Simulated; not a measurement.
## Mo started on an Al site in zincblende AlP, 64 atoms, charge +1

The calculation used DFT, PBEsol, PAW, plane waves.

Command:

```sh
dft run in.yaml --threads 8 --pin off --max-ram 118750MiB --runs-dir r --events-out ev --progress --plain --backend cuda --devices 0,
```

The input less its lattice and atoms (starting moments on atoms near the defect: 2 μB in all):

```yaml
crystal:
  symmetry: { detect: false }
kpoints:
  mp_grid: { grid: [1, 1, 1], shift: [0.25, 0.25, 0.25] }
hamiltonian:
  xc: pbesol
total_charge: 1
magnetization:
  spin_polarized: true
scf:
  occupations: { method: fermi_dirac, width: 0.01 }
relax:
  f_tol: 0.03
  max_steps: 80
  escape_saddle: false
  adjacent_minimum: "off"
output:
  forces: true
  eigenvalues: true
  populations: true
  charged_corrections: { epsilon: 9.8 }
```

Start:

```
Al Mo P
1.0
    10.94000    0.00000    0.00000
     0.00000   10.94000    0.00000
     0.00000    0.00000   10.94000
Al Mo P
31 1 32
Cartesian
  10.9183 0.0507 0.0309
  10.9217 10.9220 5.5079
  0.0147 5.4791 10.9355
  0.0068 5.5192 5.4836
  5.4683 0.0129 0.0051
  5.4798 10.9239 5.4309
  5.4903 5.4584 0.0027
  2.7092 2.7213 10.9320
  2.7461 2.7708 5.4558
  2.7633 8.2067 0.0378
  2.7241 8.2351 5.4667
  8.1761 2.7105 10.9266
  8.1997 2.7485 5.5066
  8.1890 8.2166 0.0220
  8.2072 8.1836 5.4737
  2.7659 10.9255 2.6991
  2.7316 10.9360 8.2242
  2.7401 5.4966 2.7380
  2.7468 5.4946 8.1806
  8.2135 0.0559 2.7494
  8.1936 10.9217 8.2570
  8.2269 5.4488 2.7129
  8.2004 5.4374 8.1915
  10.9146 2.7799 2.7288
  10.9317 2.7542 8.1939
  0.0014 8.2088 2.7401
  0.0274 8.2311 8.1646
  5.4778 2.7355 2.7238
  5.4998 2.7273 8.1913
  5.4931 8.2021 2.7193
  5.4622 8.2163 8.1642
  5.5030 5.4707 5.4374
  1.3707 1.3711 1.3731
  1.3828 1.3585 6.8397
  1.3576 6.8243 1.3637
  1.3553 6.8732 6.8193
  6.8472 1.3865 1.3726
  6.8344 1.3796 6.8436
  6.7856 6.8677 1.3593
  6.8366 6.8779 6.8258
  4.1064 4.1065 1.3698
  4.1210 4.0981 6.8362
  4.0924 9.5717 1.3750
  4.1325 9.5718 6.8345
  9.5653 4.1074 1.3557
  9.5625 4.0999 6.8593
  9.5509 9.5849 1.4251
  9.5614 9.5533 6.8754
  4.0993 1.3254 4.1033
  4.0967 1.3825 9.5337
  4.0907 6.8305 4.0918
  4.0676 6.8290 9.5635
  9.5514 1.3644 4.1007
  9.5631 1.3424 9.6084
  9.5429 6.8280 4.1051
  9.5945 6.8290 9.5877
  1.3595 4.1380 4.1404
  1.3922 4.1230 9.5743
  1.3678 9.5706 4.0888
  1.3679 9.5849 9.5383
  6.8470 4.0739 4.0772
  6.8397 4.1570 9.5583
  6.8560 9.5881 4.1096
  6.8529 9.5373 9.5564
```

Steps:

```
 step  energy less the first (eV)  largest force component (eV/Å)
start                       0.000                           0.833
    1                      -0.510                           0.297
    2                      -0.570                           0.036
    3                      -0.571                           0.015
```

A structure on the way, about -0.51 eV from the start:

```
Al Mo P
1.0
    10.94000    0.00000    0.00000
     0.00000   10.94000    0.00000
     0.00000    0.00000   10.94000
Al Mo P
31 1 32
Direct
  0.99914 0.00262 0.00043
  0.99970 0.00004 0.50151
  0.00042 0.50227 0.99860
  0.00107 0.50191 0.50013
  0.50019 0.99993 0.99973
  0.49946 0.99983 0.49856
  0.50042 0.49930 0.00016
  0.24859 0.24991 0.99943
  0.24877 0.25031 0.49817
  0.25067 0.75048 0.00031
  0.24830 0.75280 0.50234
  0.74950 0.24875 0.99927
  0.75115 0.24907 0.50358
  0.75008 0.75092 0.99993
  0.75018 0.74993 0.49857
  0.25061 0.00040 0.24860
  0.24871 0.00028 0.75213
  0.24940 0.50041 0.24882
  0.24966 0.50317 0.75132
  0.75154 0.00179 0.25011
  0.75007 0.99897 0.75204
  0.75262 0.50116 0.24812
  0.75098 0.49737 0.75145
  0.99958 0.25156 0.24975
  0.99958 0.25067 0.74941
  0.99980 0.75121 0.24996
  0.00130 0.75226 0.74967
  0.49886 0.24914 0.24847
  0.50220 0.24828 0.75051
  0.50367 0.75083 0.24840
  0.49784 0.75101 0.74864
  0.49912 0.49888 0.49782
  0.12505 0.12574 0.12470
  0.12544 0.12539 0.62546
  0.12455 0.62583 0.12499
  0.12390 0.62628 0.62518
  0.62556 0.12555 0.12491
  0.62494 0.12463 0.62566
  0.62413 0.62568 0.12390
  0.62350 0.62447 0.62307
  0.37499 0.37495 0.12491
  0.37556 0.37567 0.62499
  0.37412 0.87507 0.12538
  0.37552 0.87644 0.62578
  0.87571 0.37540 0.12413
  0.87537 0.37573 0.62569
  0.87500 0.87582 0.12555
  0.87480 0.87430 0.62571
  0.37471 0.12428 0.37484
  0.37473 0.12551 0.87469
  0.37487 0.62540 0.37523
  0.37501 0.62519 0.87530
  0.87471 0.12524 0.37475
  0.87479 0.12477 0.87555
  0.87484 0.62502 0.37545
  0.87552 0.62612 0.87471
  0.12490 0.37640 0.37569
  0.12500 0.37557 0.87485
  0.12510 0.87533 0.37445
  0.12469 0.87630 0.87551
  0.62565 0.37445 0.37463
  0.62487 0.37639 0.87535
  0.62549 0.87701 0.37547
  0.62530 0.87371 0.87386
```

End:

```
Al Mo P
1.0
    10.94000    0.00000    0.00000
     0.00000   10.94000    0.00000
     0.00000    0.00000   10.94000
Al Mo P
31 1 32
Direct
  0.00014 0.00052 0.99992
  0.99953 0.99997 0.50042
  0.99956 0.50086 0.99954
  0.00013 0.50019 0.49996
  0.50057 0.00004 0.99941
  0.50004 0.00073 0.49986
  0.49989 0.50050 0.00001
  0.24997 0.25024 0.00008
  0.24821 0.24864 0.49816
  0.24976 0.75072 0.99990
  0.24838 0.75239 0.50273
  0.75044 0.25017 0.00006
  0.75193 0.24905 0.50281
  0.75028 0.75087 0.99974
  0.75072 0.75114 0.49777
  0.24984 0.00073 0.24983
  0.24984 0.00044 0.75024
  0.24812 0.49856 0.24806
  0.24832 0.50323 0.75182
  0.75028 0.00055 0.24964
  0.75043 0.00033 0.75024
  0.75189 0.50343 0.24834
  0.75088 0.49843 0.75083
  0.00034 0.25007 0.24984
  0.00021 0.24998 0.75039
  0.99994 0.75072 0.24961
  0.99986 0.75074 0.75028
  0.49830 0.24876 0.24827
  0.50292 0.24917 0.75190
  0.50269 0.75234 0.24843
  0.49797 0.75116 0.75070
  0.49787 0.49855 0.49788
  0.12518 0.12552 0.12491
  0.12495 0.12525 0.62532
  0.12492 0.62593 0.12481
  0.12431 0.62562 0.62497
  0.62538 0.12543 0.12487
  0.62513 0.12496 0.62513
  0.62509 0.62570 0.12428
  0.62245 0.62272 0.62232
  0.37524 0.37559 0.12468
  0.37537 0.37584 0.62555
  0.37480 0.87573 0.12491
  0.37546 0.87635 0.62509
  0.87527 0.37525 0.12525
  0.87604 0.37563 0.62558
  0.87519 0.87570 0.12493
  0.87429 0.87466 0.62533
  0.37518 0.12522 0.37507
  0.37493 0.12551 0.87498
  0.37523 0.62607 0.37521
  0.37528 0.62572 0.87572
  0.87510 0.12550 0.37487
  0.87513 0.12540 0.87519
  0.87604 0.62566 0.37536
  0.87440 0.62590 0.87442
  0.12476 0.37554 0.37508
  0.12510 0.37528 0.87521
  0.12500 0.87562 0.37467
  0.12504 0.87563 0.87506
  0.62572 0.37600 0.37540
  0.62548 0.37585 0.87608
  0.62529 0.87636 0.37523
  0.62545 0.87479 0.87414
```

The calculation finished and met its thresholds.

Time: 8.2 s of wall time on one NVIDIA GB300 with 8 processor threads, on a host shared with other runs; peak host memory 2 GiB.

**Question.** How much energy did the relaxation gain, and which atom moved most?

**Answer.** 0.57 eV in 3 steps, from a start with small random displacements; atom 40 (P) moved 0.07 Å, the median atom 0.04 Å (drift of the whole cell removed).

The moment started at 2 μB and ended at 2.0 μB; no other spin state is shown. The one k point has no symmetry partners, which can distort the end along one axis.
